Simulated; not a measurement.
## Bands of YbS

```
Yb S
1.0
     0.00000    2.79035    2.79035
     2.79035    0.00000    2.79035
     2.79035    2.79035    0.00000
Yb S
1 1
Direct
  0.00000 0.00000 0.00000
  0.50000 0.50000 0.50000
```

Atom numbers follow the list: Yb1, S2.

The cell was built from the rocksalt type and relaxed in the same program, and has space group Fm-3m; it needn't be a known or the stable phase.

Semilocal functionals without a Hubbard term describe localised f shells poorly; where the shell is localised, the real material differs.

Spin–orbit coupling is left out, though it moves levels of the heavy atoms by tenths of an eV or more.

All numbers below come from DFT, PBE, all-electron LAPW, scalar-relativistic.

Settings: a Γ-centred 13×13×13 k mesh, Fermi–Dirac smearing of 0.08 eV, basis error target 1 meV/atom, no spin polarisation.

Points in fractions of the reciprocal vectors of this cell: Γ (0, 0, 0), X (0.5, 0, 0.5), U (0.625, 0.25, 0.625), K (0.375, 0.375, 0.75), L (0.5, 0.5, 0.5), W (0.5, 0.25, 0.75). The path joins them by straight lines in the order Γ–X–U–K–Γ–L–W–X; legs that retrace an earlier one aren't tabulated. Energies are in eV from the Fermi level.

**Question.** List the levels at K between -20 and 8.5 eV.

**Answer.** -13.46, -4.85, -4.67, -3.88, -0.55, -0.49, -0.48, -0.45 (×2), -0.41, -0.36, 1.00, 4.15, 4.68, 5.26, 5.42, 6.08.

**Question.** List the levels at X between -20 and 8.5 eV.

**Answer.** -13.65, -4.85, -3.53 (×2), -0.78, -0.48 (×2), -0.45 (×2), -0.42, -0.27 (×2), 2.87, 3.87, 6.00, 6.11 (×2), 8.20.

**Question.** List the levels at U between -20 and 8.5 eV.

**Answer.** -13.46, -4.85, -4.67, -3.88, -0.55, -0.49, -0.48, -0.45 (×2), -0.41, -0.36, 1.00, 4.15, 4.68, 5.26, 5.42, 6.08.

**Question.** What is the band gap?

**Answer.** None at this level of theory (metallic, semimetallic, or a small gap that the functional closes).

The run behind this (2 atoms in its input) took 60 s (wall time) on one thread of Arm Neoverse V1, with a peak memory of 0.48 GiB. The command was `dft run input.yaml --threads 1 --pin off --max-ram 2048MiB --backend cpu --events-out ev --progress --plain --runs-dir out`. The host was shared, and the program was a development build.
